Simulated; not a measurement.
This V3Te8Mo structure is the end of a relaxation. The cell was found from a structure generator's guess, not taken from experiment.

These are results of DFT PBE, scalar-relativistic, plane waves, PAW, not measurements. Cutoff 420 eV, Γ-centred mesh, Gaussian smearing, collinear spin.

```yaml
crystal:
  lattice:
    - [3.58420, 0.00000, 0.00000]
    - [-1.79210, 3.10401, 0.00000]
    - [0.00000, 0.00000, 29.95844]
  atoms:
    - { symbol: V, position: [0.00000, 0.00000, 0.74821] }
    - { symbol: V, position: [0.00000, 0.00000, 0.25179] }
    - { symbol: V, position: [0.00000, 0.00000, 0.50000] }
    - { symbol: Te, position: [0.66667, 0.33333, 0.19362] }
    - { symbol: Te, position: [0.66667, 0.33333, 0.44204] }
    - { symbol: Te, position: [0.66667, 0.33333, 0.69023] }
    - { symbol: Te, position: [0.66667, 0.33333, 0.93914] }
    - { symbol: Te, position: [0.33333, 0.66667, 0.06086] }
    - { symbol: Te, position: [0.33333, 0.66667, 0.30977] }
    - { symbol: Te, position: [0.33333, 0.66667, 0.55796] }
    - { symbol: Te, position: [0.33333, 0.66667, 0.80638] }
    - { symbol: Mo, position: [0.00000, 0.00000, 0.00000] }
```

The zero of energy is the elements' standard structures at the same level; no fitted shifts are applied.

(1) What space group does it have?

(2) How far does it lie from the elements in energy?

(3) Is it a metal?

(4) Which magnetic moments does it keep?

Results:

(1) P-3m1 (No. 164). Conventional cell: a = 3.584 Å, c = 29.958 Å. V on a site of symmetry 3m is surrounded by 6 Te at 2.70–2.71 Å; V on a site of symmetry -3m has 6 Te at 2.70 Å; Te on its first site has 3 V at 2.71 Å; Mo is surrounded by 6 Te at 2.76 Å; 3 more sites not described.

(2) −0.25 eV/atom. A negative formation energy is needed for stability but isn't enough: competing phases decide.

(3) Yes, bands cross the Fermi level on the 12×12×2 mesh.

(4) 0.07 μB per atom net, the space between the atoms included; by site: V 0.9, -0.9 (×2) μB.

The last run used collinear spin, a 12×12×2 mesh (in the run's order of axes) for its 12-atom cell and Gaussian smearing of 0.10 eV. No dispersion correction is applied, so the spacing and binding between layers, chains or molecules are poorly described. Spin–orbit coupling, which can matter for Te, is left out. The reference form of Te is held partly by dispersion forces, which this level lacks. The magnetic state reached may not be the lowest. A structure relaxed within its symmetry needn't be a true minimum.

Wall times with 12 atoms in the input, where recorded: PBE single point, 30 s; PBE cell relaxation, 3.3 min. They ran on 4 threads of Intel Xeon Platinum 8375C (Ice Lake). Launch command: `dft run input.yaml --threads 4 --pin off --max-ram 8192MiB --backend cpu --events-out ev --progress --plain --runs-dir out`. This isn't a like-for-like benchmark. The hosts were shared, and the program was a development build.
